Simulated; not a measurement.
Computed with DFT PBE, scalar-relativistic, plane waves, PAW. All cells share a 420 eV cutoff and Γ-centred k meshes spaced about 0.3 Å⁻¹ or finer (0.25 for metals, 2π included). No spin polarisation.

Temperature and zero-point effects are left out.

Two forms of Zr5Cl were relaxed alike.

A.

```cif
data_structure
_symmetry_space_group_name_H-M 'P4/mmm'
_symmetry_Int_Tables_number 123
_cell_length_a 3.1730
_cell_length_b 3.1730
_cell_length_c 13.3459
_cell_angle_alpha 90.000
_cell_angle_beta 90.000
_cell_angle_gamma 90.000
_cell_volume 134.37
loop_
_atom_site_label
_atom_site_type_symbol
_atom_site_symmetry_multiplicity
_atom_site_Wyckoff_symbol
_atom_site_fract_x
_atom_site_fract_y
_atom_site_fract_z
_atom_site_occupancy
Zr1 Zr 2 h 0.50000 0.50000 0.16258 1
Zr2 Zr 2 g 0.00000 0.00000 0.32934 1
Zr3 Zr 1 d 0.50000 0.50000 0.50000 1
Cl1 Cl 1 a 0.00000 0.00000 0.00000 1
```

B.

```cif
data_structure
_symmetry_space_group_name_H-M 'P-6m2'
_symmetry_Int_Tables_number 187
_cell_length_a 3.2524
_cell_length_b 3.2524
_cell_length_c 14.3485
_cell_angle_alpha 90.000
_cell_angle_beta 90.000
_cell_angle_gamma 120.000
_cell_volume 131.45
loop_
_atom_site_label
_atom_site_type_symbol
_atom_site_symmetry_multiplicity
_atom_site_Wyckoff_symbol
_atom_site_fract_x
_atom_site_fract_y
_atom_site_fract_z
_atom_site_occupancy
Zr1 Zr 2 h 0.33333 0.66667 0.14242 1
Zr2 Zr 2 g 0.00000 0.00000 0.32056 1
Zr3 Zr 1 d 0.33333 0.66667 0.50000 1
Cl1 Cl 1 a 0.00000 0.00000 0.00000 1
```

**Question.** Which form is favoured at zero pressure, and by what margin per atom?

**Answer.** B is lower, by 118 meV/atom. A has space group P4/mmm (No. 123), 22.4 Å³/atom and no gap on its mesh; B has space group P-6m2 (No. 187), 21.9 Å³/atom and no gap. Counting Zr atoms around Cl (those within 1.25 times the shortest such distance or 1.15 times the sum of covalent radii), A has Cl 8 and B has Cl 6. In A, Zr on a site of symmetry 4mm is surrounded by 4 Cl at 3.12 Å and 8 Zr at 3.16–3.17 Å; around Zr on a second site of symmetry 4mm lie 12 Zr at 3.16–3.20 Å; around Cl lie 8 Zr at 3.12 Å and 4 Cl at 3.17 Å; 1 more site not described. In B, Zr on a site of symmetry 3m has 3 Cl at 2.78 Å and 9 Zr at 3.17–3.25 Å; Zr on a second site of symmetry 3m has 12 Zr at 3.17–3.25 Å; around Cl lie 6 Zr at 2.78 Å and 6 Cl at 3.25 Å; 1 more site not described. Both come from trial cells of a structure search.

Trial moments fell under 0.15 μB along the way in P4/mmm and P-6m2; another start might hold them. With atoms moved at random, B came back. A had no clear such test and can be a saddle point.

Wall-clock times, where recorded: PBE single point (2 runs, 6 atoms), 40 to 41 s each on one thread; PBE cell relaxation (2 runs, 6 atoms), 2 to 2.8 min each on one thread; PBE phonon run, 18 min on 3 threads. They ran on Intel Xeon at 2.5 GHz (Skylake/Cascade Lake). Launch command of the longest: `dft run input.yaml --threads 3 --pin off --max-ram 7680MiB --backend cpu --events-out ev --progress --plain --runs-dir out`. The times give a sense of scale, and aren't a controlled comparison. The hosts were shared, so the times are rough. The program was a development build.
